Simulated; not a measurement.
Computed with DFT PBE, scalar-relativistic, plane waves, PAW. All cells share a 420 eV cutoff and Γ-centred k meshes spaced at most about 0.3 Å⁻¹ (about 0.25 or finer for metals, 2π included). No spin polarisation.

Temperature and zero-point effects are left out.

Compare these two cells of ScAl4N, each relaxed at this level.

A. Space group Amm2 (No. 38), orthorhombic, a = 4.934 Å, b = 4.730 Å, c = 10.246 Å. Around Sc lie 2 N at 2.40 Å, 7 Al at 2.87–2.97 Å and 2 Al at 3.26 Å; Al on a site of symmetry mm2 is surrounded by 1 N at 1.86 Å, 2 Al at 2.75 Å, 1 Sc at 2.87 Å and 4 Al at 3.02 Å; Al on a second site of symmetry mm2 is surrounded by 6 Al at 2.75–2.88 Å and 2 Sc at 2.97 Å; Al on a site of symmetry m is surrounded by 2 Al at 2.36–2.37 Å, 2 Al at 2.77–2.88 Å, 2 N at 2.80 Å, 2 Sc at 2.90 Å and 2 Al at 3.02 Å; N is surrounded by 1 Al at 1.86 Å, 2 Sc at 2.40 Å and 4 Al at 2.80 Å.

B. Space group R3m (No. 160), trigonal, a = 5.362 Å, c = 11.902 Å. Around Sc lie 10 Al at 2.90–3.07 Å, 3 N at 3.10 Å and 3 Al at 3.28 Å; around Al on a site of symmetry m lie 1 N at 1.92 Å, 5 Al at 2.64–2.85 Å, 3 Sc at 2.99–3.07 Å and 2 Al at 3.10 Å; Al on a site of symmetry 3m has 3 Al at 2.85 Å, 1 Sc at 2.90 Å, 6 Al at 3.10 Å, 3 Sc at 3.28 Å and 3 N at 3.36 Å; N is surrounded by 3 Al at 1.92 Å, 3 Sc at 3.10 Å, 3 Al at 3.24 Å, 3 Al at 3.36 Å and 1 Sc at 3.74 Å.

Question: Which form is favoured at zero pressure, and by what margin per atom?

Answer: B is lower, by 234 meV/atom. A has space group Amm2 (No. 38), 19.9 Å³/atom and no gap on its mesh; B has space group R3m (No. 160), 16.5 Å³/atom and no gap. Counting Al or Sc atoms around N (for each partner element, those within 1.25 times its shortest distance or 1.15 times the sum of covalent radii, where it is the nearest in units of that sum or under 1.3; a plus sign parts groups by distance over the sum of covalent radii), A has N 3 and B has N 3+3+1. The denser one is the lower, and pressure would at first widen the difference. Both come from invented guesses.

Cells relaxed within their symmetry can be saddle points.
